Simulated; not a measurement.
Put Rb2Hg in Fm-3m (No. 225): Rb on 8c; Hg on 4b.

The calculation used an electronic-structure code, DFT PBE, scalar-relativistic, plane waves, PAW. Cutoff 420 eV, Γ-centred mesh, Gaussian smearing, no spin polarisation.

Formation energies are uncorrected and refer to the elements' standard structures at the same level. The references include crystalline Hg.

Task: Give the relaxed lattice parameters and positions.

Result:

Space group Fm-3m (No. 225). a = 8.947 Å, b = 8.947 Å, c = 8.947 Å, α = 90.00°, β = 90.00°, γ = 90.00°
```csv
atom,site,symmetry,x,y,z
Rb,8c,-43m,0.2500,0.7500,0.7500
Hg,4b,m-3m,0.5000,0.0000,0.0000
```

It has the fluorite type. Rb is surrounded by 4 Hg at 3.87 Å and 6 Rb at 4.47 Å; Hg has 8 Rb at 3.87 Å.

Task: Where does its energy lie, and is it a metal?

Result: The energy over the elements is −0.14 eV/atom and the gap on the 10×10×10 mesh of the 3-atom cell is 0 eV (a metal). It lies below the elements, which doesn't yet make it stable against other compounds or structures.

The last run used Gaussian smearing of 0.10 eV. Spin–orbit coupling, which can matter for Hg, is left out. A structure relaxed within its symmetry needn't be a true minimum.

Wall times with 3 atoms in the input, where recorded: PBE single point, 1.2 s; PBE cell relaxation (2 runs), 6.8 to 29 s each. They ran on one thread of Intel Xeon Platinum 8488C (Sapphire Rapids). Each time covers all that its run computed. The hosts were shared with other jobs. The program was a development build.
